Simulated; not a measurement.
# Energy, volume and coordination in ZnSn₂N₃

Computed with DFT PBE, scalar-relativistic, plane waves, PAW. All cells share a 420 eV cutoff and Γ-centred k meshes spaced at most about 0.3 Å⁻¹ (about 0.25 or finer for metals, 2π included). No spin polarisation.

These are static total energies at zero pressure. Rows are sorted by volume; energies count from the lowest form computed. Coordination counts N atoms around Sn and Zn (those within 1.25 times the shortest such distance or 1.15 times the sum of covalent radii; a plus sign parts nearer from farther groups; the shortest distance is added where it is long for a bond; a slash parts the counts of unlike sites). The table shows 7 of 9 forms computed.

```csv
row,form,source,atoms,coordination,V (Å³/atom),gap on mesh (eV),ΔE (meV/atom)
1,R3m,invented,6,"Zn 1+3, Sn 3+3/6",13.4,0,131
2,R-3m,invented,6,"Zn 6, Sn 3",14.0,0,703
3,P6/mmm,invented,6,"Zn 12 from 3.3 Å, Sn 6",14.6,0,797
4,P1,invented,12,"Zn 3, Sn 3/5",14.7,0.23,?
5,Cmc2_1,invented,12,"Zn 4, Sn 4",15.1,0,5
6,Imm2,invented,6,"Zn 4, Sn 4",15.1,0,0
7,Cmmm,invented,6,"Zn 2, Sn 4+2",15.6,0,745
```

The cell of row 4:

```cif
data_structure
_symmetry_space_group_name_H-M 'P1'
_symmetry_Int_Tables_number 1
_cell_length_a 3.3206
_cell_length_b 5.4763
_cell_length_c 9.7859
_cell_angle_alpha 87.566
_cell_angle_beta 82.473
_cell_angle_gamma 86.633
_cell_volume 176.01
loop_
_atom_site_label
_atom_site_type_symbol
_atom_site_symmetry_multiplicity
_atom_site_Wyckoff_symbol
_atom_site_fract_x
_atom_site_fract_y
_atom_site_fract_z
_atom_site_occupancy
Zn1 Zn 1 a 0.42784 0.47403 0.49452 1
Zn2 Zn 1 a 0.82336 0.03841 0.99181 1
Sn1 Sn 1 a 0.65430 0.93368 0.30696 1
Sn2 Sn 1 a 0.36950 0.43412 0.83480 1
Sn3 Sn 1 a 0.24305 0.50826 0.14985 1
Sn4 Sn 1 a 0.96250 0.94869 0.62652 1
N1 N 1 a 0.50731 0.11784 0.50311 1
N2 N 1 a 0.73362 0.75155 0.10570 1
N3 N 1 a 0.76286 0.24592 0.17165 1
N4 N 1 a 0.45487 0.68055 0.65946 1
N5 N 1 a 0.15759 0.68956 0.35495 1
N6 N 1 a 0.90321 0.17740 0.80068 1
```

**Question.** Estimate the missing energy, and say where the row ranks.

**Answer.** 39 meV/atom, which puts it above row 5 and below row 1. Counting N atoms around Sn and Zn, row 4 has Zn 3, Sn 3/5 and the lowest form (row 6) has Zn 4, Sn 4.

An observed structure of this formula, if there is one, may be missing.

Kohn–Sham gaps at this level usually fall short of measured ones. In Imm2, R3m, R-3m, Cmmm, P6/mmm an odd number of electrons in the primitive cell allows no gap without spin; a larger cell or a magnetic state could open one. Cells relaxed within their symmetry can be saddle points. Some candidate types were left out of the draw beforehand, so a known form may be missing.
